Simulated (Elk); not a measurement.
# A metal with nuclear charge 47.45 (Ag–Cd)

Fractional nuclear charges stand for the mean of neighbouring elements (the virtual-crystal approximation); no such atom exists.

Elk 11.2.3 (with local patches), all-electron APW+lo, PBE, scalar-relativistic bands, R·Kmax = 7.5, lmax = 8, energies extrapolated to zero smearing, Fermi–Dirac smearing of 0.082 eV, spheres of 2.60 bohr, meshes bcc 15×15×15, fcc 15×15×15, hcp 14×14×8; all structures at 21.21 Å³/atom, hcp at c/a = 1.62. For eight real non-magnetic metals such differences agreed with a second LAPW code within 2 meV/atom on the same meshes, but the meshes themselves leave up to 10 meV/atom. N(EF) comes from the interpolated density of states. The volume was set, not relaxed.

```tsv
structure	E − E(bcc, no spin) (meV/atom)	N(EF), interpolated DOS (states/eV/atom)
bcc	0.0	0.30
fcc	-7.9	0.30
hcp	-13.5	?
```

Question: Give the missing entry: row "hcp", column "N(EF), interpolated DOS (states/eV/atom)".

Answer: 0.34.

Run times: 3 timed runs behind this took 14 to 34 s of wall time each, on one thread of Arm Neoverse V1. Launch command: `OMP_NUM_THREADS=1 elk`. The hosts were shared with other jobs.
